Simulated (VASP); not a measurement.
Input of a VASP 6.6.1 run:

Contents of INCAR:

```
PREC = Accurate
ENCUT = 600
EDIFF = 1E-7
ISMEAR = 0
SIGMA = 0.02
LREAL = False
LASPH = True
NELM = 60
ALGO = Normal
ISIF = 3
LWAVE = False
LCHARG = False
GGA = CA
IBRION = 2
NSW = 40
EDIFFG = -0.01
LATTICE_CONSTRAINTS = .FALSE. .FALSE. .TRUE.
```

File KPOINTS:

```
Automatic mesh
0
Gamma
  8 6 8
```

Contents of POSCAR:

```
AlAs
1.0
    4.0130628506      0.0000000000      0.0000000000
    0.0000000000      5.6753279100      0.0000000000
    0.0000000000      0.0000000000      4.0137997762
Al As
2 2
Direct
    0.0000000000      0.0000000000      0.0000000000
    0.5000000000      0.5000000000      0.5000000000
    0.0000000000      0.2500000000      0.5000000000
    0.5000000000      0.7500000000      0.0000000000
```

Potentials or basis: VASP PAW LDA potentials, release 64 (Al, As).

Run with:

```bash
$ cat potpaw_LDA.64/Al/POTCAR potpaw_LDA.64/As/POTCAR > POTCAR
$ mpirun -np 1 vasp_std > vasp.out
```

Problem. Predict the relaxed cell.

Solution. a = 4.013 Å, b = 5.675 Å, c = 3.970 Å, α = 90.00°, β = 90.00°, γ = 90.00°.

Problem. What does it give for the band gap on the k mesh?

Solution. 1.27 eV.

Problem. Predict the space group after relaxing (to 0.05 Å).

Solution. Imm2 (No. 44).

Final structure:
```cif
data_structure
_symmetry_space_group_name_H-M 'P 1'
_symmetry_Int_Tables_number 1
_cell_length_a 4.0131
_cell_length_b 5.6753
_cell_length_c 3.9705
_cell_angle_alpha 90.000
_cell_angle_beta 90.000
_cell_angle_gamma 90.000
_cell_volume 90.43
loop_
_atom_site_label
_atom_site_type_symbol
_atom_site_fract_x
_atom_site_fract_y
_atom_site_fract_z
_atom_site_occupancy
Al1 Al 0.00000 0.99921 0.00000 1
Al2 Al 0.50000 0.49921 0.50000 1
As1 As 0.00000 0.25079 0.50000 1
As2 As 0.50000 0.75079 0.00000 1
```

Caveat: the run breaks the cell's symmetry a little. A hybrid or GW would open this gap; LDA tends to underestimate it.

The LDA cell relaxation behind this (4 atoms in its input) took 2.6 min of wall time on one MPI rank of AMD EPYC 9R45 (Zen 5). The host was shared, so the time is rough.
